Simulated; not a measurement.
Theory: DFT PBE, scalar-relativistic, plane waves, PAW. Settings: cutoff 420 eV, Γ-centred meshes spaced at most about 0.3 Å⁻¹, and about 0.25 Å⁻¹ or finer for metals (2π included), Gaussian smearing. No spin polarisation.

These are static total energies at zero pressure.

Compare these two cells of GeAs₄, each relaxed at this level.

A. Space group I4/mmm (No. 139), tetragonal, a = 3.899 Å, c = 14.202 Å. Ge has 8 As at 2.92 Å; As has 5 As at 2.76 Å and 2 Ge at 2.92 Å.

B. Space group P3m1 (No. 156), trigonal, a = 4.126 Å, c = 8.547 Å. Ge has 4 As at 2.46–2.59 Å; As on its first site has 1 As at 2.46 Å and 3 Ge at 2.59 Å; around As on its second site lie 1 Ge at 2.46 Å and 3 As at 2.72 Å; around As on its third site lie 1 As at 2.46 Å and 3 As at 2.72 Å; As on its fourth site is surrounded by 6 As at 2.72 Å.

Problem. Which form is favoured at zero pressure, and by what margin per atom?

Solution. B is lower, by 11 meV/atom. A has space group I4/mmm (No. 139), 21.6 Å³/atom and no gap on its mesh; B has space group P3m1 (No. 156), 25.2 Å³/atom and no gap. Counting As atoms around Ge (those within 1.25 times the shortest such distance or 1.15 times the sum of covalent radii, 1.27 where that leaves under three; the shortest distance is added where it exceeds 1.18 times the sum of covalent radii), A has Ge 8 from 2.9 Å and B has Ge 4. B holds As–As pairs (shortest 2.46 Å); in A the shortest As–As distance is 2.76 Å, near bonding range too. The lower one is the more open, so pressure narrows the difference. Even the lower one lies +0.25 eV/atom against the reference forms of the elements (uncorrected), so neither is stable at this level. Both come from invented guesses. The lowest form computed isn't among them: it has space group C2 (No. 5), 26.3 Å³/atom and lies 91 meV/atom below the best shown.

For metals, differences of a few meV/atom aren't resolved. Cells relaxed within their symmetry can be saddle points. Some types were kept out of the candidates beforehand, so the set may lack a known form.
